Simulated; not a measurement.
A 12-atom cell of Zr3SnO8 built on the cubic fluorite structure (relaxed group Cmmm) was relaxed with 3 functionals in a plane-wave code, cell and atoms free, the symmetry of the start kept (meshes: PBE 4×4×6, r2SCAN 4×4×6, PBEsol 4×4×6). Spin-unpolarised throughout. Whether this structure exists isn't addressed.

The PBEsol result:
```
Sn O Zr
1.0
     3.61299   -5.07203    0.00000
     3.61299    5.07203    0.00000
     0.00000    0.00000    3.55937
Sn O Zr
1 8 3
Cartesian
  0.0000 0.0000 0.0000
  3.6130 1.2811 1.7797
  3.6130 3.8100 1.7797
  5.4240 -1.2632 0.0000
  5.4240 1.2632 0.0000
  1.8020 -1.2632 0.0000
  1.8020 1.2632 0.0000
  3.6130 -3.8100 1.7797
  3.6130 -1.2811 1.7797
  1.8065 -2.5360 1.7797
  1.8065 2.5360 1.7797
  3.6130 0.0000 0.0000
```

It is orthorhombic, Cmmm (No. 65); conventional cell a = 7.226 Å, b = 10.144 Å, c = 3.559 Å, 10.87 Å³ an atom. Sn is surrounded by 8 O at 2.18–2.20 Å; O is surrounded by 4 Zr at 2.19–2.20 Å; O is surrounded by 2 Sn at 2.18 Å and 2 Zr at 2.21 Å; Zr is surrounded by 8 O at 2.19–2.21 Å; O is surrounded by 3 Zr at 2.19–2.21 Å and 1 Sn at 2.20 Å.

(1) Order the functionals by the relaxed volume, smallest first.
A. PBEsol
B. PBE
C. r2SCAN

(2) What lattice does r2SCAN give?

(3) What lattice does PBE give?

(4) Held at the r2SCAN cell, what mean stress does PBE find, and does its sign point to its own minimum?

Answers

(1) A (10.87 Å³/atom), C (10.97 Å³/atom), B (11.22 Å³/atom).

(2) a = 7.237 Å, b = 10.175 Å, c = 3.574 Å; the volume differs by +0.9 % from PBEsol's. Sn has 8 O at 2.19–2.20 Å; O has 4 Zr at 2.20 Å; O has 2 Sn at 2.19 Å and 2 Zr at 2.22 Å (further sites aren't listed).

(3) a = 7.302 Å, b = 10.250 Å, c = 3.597 Å; the volume differs by +3.2 % from PBEsol's. Sn has 8 O at 2.21–2.23 Å; O has 4 Zr at 2.22 Å; O has 2 Sn at 2.21 Å and 2 Zr at 2.23 Å (further sites aren't listed).

(4) Yes. PBE +5.19 GPa, and its relaxed volume is +2.3 % from r2SCAN's. Compression counts positive, so a positive stress asks for a larger cell.

Wall time of the runs with 12 atoms in the input: PBEsol relaxation, 8.4 s; r2SCAN relaxation, 14 s; PBE band structure, 14 s; PBE relaxation, 17 s. They ran on one NVIDIA H100 GPU, with 2 threads of AMD EPYC 7R13 (Zen 3). The times give a sense of scale, and aren't a controlled comparison. The hosts were shared, so the times are rough. The program was a development build.
